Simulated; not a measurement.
**Property card for Cd$_{2}$SeS**

Theory: DFT PBE, scalar-relativistic, plane waves, PAW.

Plane waves to 420 eV, a k mesh through Γ of 8×8×6 on the computed 4-atom cell and Gaussian smearing (0.02 eV); no spin polarisation.

The structure is relaxed at this level of theory with its symmetry kept, and needn't be the ground state of this composition.

```cif
data_structure
_symmetry_space_group_name_H-M 'P-4m2'
_symmetry_Int_Tables_number 115
_cell_length_a 4.2890
_cell_length_b 4.2890
_cell_length_c 6.0506
_cell_angle_alpha 90.000
_cell_angle_beta 90.000
_cell_angle_gamma 90.000
_cell_volume 111.31
loop_
_atom_site_label
_atom_site_type_symbol
_atom_site_symmetry_multiplicity
_atom_site_Wyckoff_symbol
_atom_site_fract_x
_atom_site_fract_y
_atom_site_fract_z
_atom_site_occupancy
Cd1 Cd 2 g 0.50000 0.00000 0.76202 1
Se1 Se 1 d 0.00000 0.00000 0.50000 1
S1 S 1 b 0.50000 0.50000 0.00000 1
```

| Item | Value |
| --- | --- |
| Space group | P-4m2 (No. 115) |
| Volume per atom | 187.8 bohr³ |
| Formation energy from the elements' standard states (uncorrected) | -0.639 eV/atom |
| Kohn–Sham band gap | 0.71 eV, direct at Γ |
| Orbital (Löwdin) character of the top 1 eV of the valence band | Se 4p 58 %, S 3p 33 % |
| Orbital (Löwdin) character of the lowest 1 eV of the conduction band | Cd 5s 55 %, Se 4p 13 %, S 3p 12 %, S 3s 9 %, Se 4s 7 % |
| Electron masses at the edge by direction of the standard setting (m_e; one valley, along these axes only; no spin-orbit coupling) | x: 0.082; y: 0.082; z: 0.084 |
| Hole masses at the edge by direction of the standard setting (m_e; one valley, along these axes only; no spin-orbit coupling) | x: 3.7, 0.079; y: 3.7, 0.079; z: 0.81, 0.81 |
| Bader charge by site (e) | Cd (2 in the cell) 0.79, Se (1 in the cell) -0.73, S (1 in the cell) -0.85 |

The cell was found from a structure generator's guess, not taken from experiment. Kohn–Sham gaps at this level usually fall short of measured ones. Löwdin shares on free-atom orbitals overweight diffuse shells in the empty bands.

Wall-clock times with 4 atoms in the input, where recorded: PBE single point, 4 min; PBE cell relaxation, 4.2 min. They ran on one thread of Arm Neoverse N1. Launch command: `dft run input.yaml --threads 1 --pin off --max-ram 2560MiB --backend cpu --events-out ev --progress --plain --runs-dir out`. Each time covers all that its run computed. The hosts were shared, so the times are rough. The program was a development build.
